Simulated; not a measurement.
Which functional gives which lattice for LaBi?

Starting cell:

```
La Bi
1.0
     0.00000    3.28250    3.28250
     3.28250    0.00000    3.28250
     3.28250    3.28250    0.00000
La Bi
1 1
Direct
  0.50000 0.50000 0.50000
  0.00000 0.00000 0.00000
```

Plane waves and PAW, scalar-relativistic (no spin–orbit coupling), 8×8×8 k-mesh. No spin polarisation. In the setting of the table the starting cell (space group Fm-3m) has 4.642 × 4.642 × 4.642 Å, angles 60.0 / 60.0 / 60.0°. Each functional was followed to zero pressure by scaling the cell, shape and atoms held, then fitted over four more volumes within ±4 % of it.

What cell, stiffness and gap does each give?


```
         functional  V0 (Å³/atom)                                                 cell  B0 (GPa)  B′ from the pressures               gap on the mesh  cutoff (eV)
        revPBE + D4         35.94  4.667 × 4.667 × 4.667 Å, angles 60.0 / 60.0 / 60.0°        49                    4.4  zero (metallic on this mesh)          420
    revPBE + D3(BJ)         35.12  4.632 × 4.632 × 4.632 Å, angles 60.0 / 60.0 / 60.0°        52                    4.6  zero (metallic on this mesh)          420
  rPW86-PBE + rVV10         37.52  4.735 × 4.735 × 4.735 Å, angles 60.0 / 60.0 / 60.0°        48                    4.1  zero (metallic on this mesh)          420
             r2SCAN         36.96  4.711 × 4.711 × 4.711 Å, angles 60.0 / 60.0 / 60.0°        51                    4.3  zero (metallic on this mesh)          500
r2SCAN + D3(BJ)-ATM         36.47  4.690 × 4.690 × 4.690 Å, angles 60.0 / 60.0 / 60.0°        53                    4.2  zero (metallic on this mesh)          500
```

The volumes span 6.8 %, from revPBE + D3(BJ) to rPW86-PBE + rVV10. The stiffness doesn't follow the volume steadily: stiffest r2SCAN + D3(BJ)-ATM (53 GPa at 36.47 Å³/atom), softest rPW86-PBE + rVV10 (48 GPa at 37.52 Å³/atom), yet r2SCAN + D3(BJ)-ATM is stiffer than revPBE + D4 in a larger cell (53 against 49 GPa). Adding D3(BJ)-ATM to r2SCAN pulls the cell in by 1.3 %.

Points behind the fit for r2SCAN + D3(BJ)-ATM:

```
V (Å³/atom)  E − Emin (meV/atom)  P (GPa)
     35.011                10.26     2.34
     35.740                 2.46     1.11
     36.469                 0.00    -0.01
     37.199                 2.36    -1.01
     37.928                 9.06    -1.91
```

Time and hardware: 30 of the runs behind this (inputs of 2 atoms) needed 0.71 to 1.9 s of wall time each (median 1 s), on 4 threads of Arm Neoverse V2. Launch command: `dft run input.yaml --threads 4 --pin off --max-ram 6144MiB --backend cpu --events-out ev --progress --plain --runs-dir out`. The hosts were shared with other jobs. The program was a development build.
